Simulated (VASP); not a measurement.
Input of a VASP 6.6.1 run:

File INCAR:

```
  PREC = Accurate
  ENCUT = 520
  EDIFF = 1E-6
  ISMEAR = -1
  SIGMA = 0.05
  LREAL = False
  LASPH = True
  NELM = 100
  ALGO = Fast
  ISIF = 2
  LWAVE = False
  LCHARG = False
  NBANDS = 64
```

File KPOINTS:

```
regular mesh
0
Gamma
  3 2 3
```

File POSCAR:

```
RuSe2
1.0
    6.0526610000      1.0902130000     -1.0813560000
   -0.2623360000      6.5749120000      0.4063670000
   -0.3792080000     -0.4298340000      5.5096430000
Ru Se
4 8
Direct
    0.5223799976      0.3516929328      0.1968796059
    0.6281206265      0.0933755091      0.8096149392
    0.9481862293      0.4421585946      0.1860923124
    0.8526031044      0.8000689886      0.5631596907
    0.1818170896      0.5988630079      0.9157952406
    0.9683741140      0.8324534168      0.1341262149
    0.1323796664      0.1216782187      0.9608491029
    0.4251685783      0.9819662472      0.3630703324
    0.0670961553      0.1083176050      0.4844377630
    0.3409110692      0.4064415521      0.5716279251
    0.5439640265      0.7514025271      0.0119351786
    0.8161628783      0.4116308300      0.6448905020
```

Potentials or basis: VASP PAW LDA potentials, release 64 (Ru_pv, Se).

Run with:

```console
$ cat potpaw_LDA.64/Ru_pv/POTCAR potpaw_LDA.64/Se/POTCAR > POTCAR
$ mpirun -np 1 vasp_std > vasp.out
```

Question: What does it give for the largest force?

Answer: 3.363 eV/Å.

Question: What does it give for the band gap on the k mesh?

Answer: None (metal or under the smearing width).

Question: What does it give for the pressure?

Answer: -3.8 GPa.

Forces on the atoms (eV/Å):
```
Ru  -0.254 -0.534  0.318
Ru   0.218  0.152 -0.163
Ru   0.041 -0.763  0.496
Ru  -0.014  0.236 -0.605
Se   0.375 -0.519 -0.366
Se  -1.879 -0.863  1.253
Se   0.194  1.867  0.294
Se   3.086  0.286  1.305
Se  -1.623 -0.577  0.314
Se   1.059  0.093 -1.317
Se   0.598 -0.275 -0.637
Se  -1.803  0.897 -0.892
```

Caveat: the k mesh is coarse (spacing up to 0.48 Å⁻¹), so the values aren't converged.

The LDA single point behind this (12 atoms in its input) took 1.9 min of wall time on one MPI rank of Intel Xeon Platinum 8559C (Emerald Rapids). The host was shared with other jobs, which can slow a run.
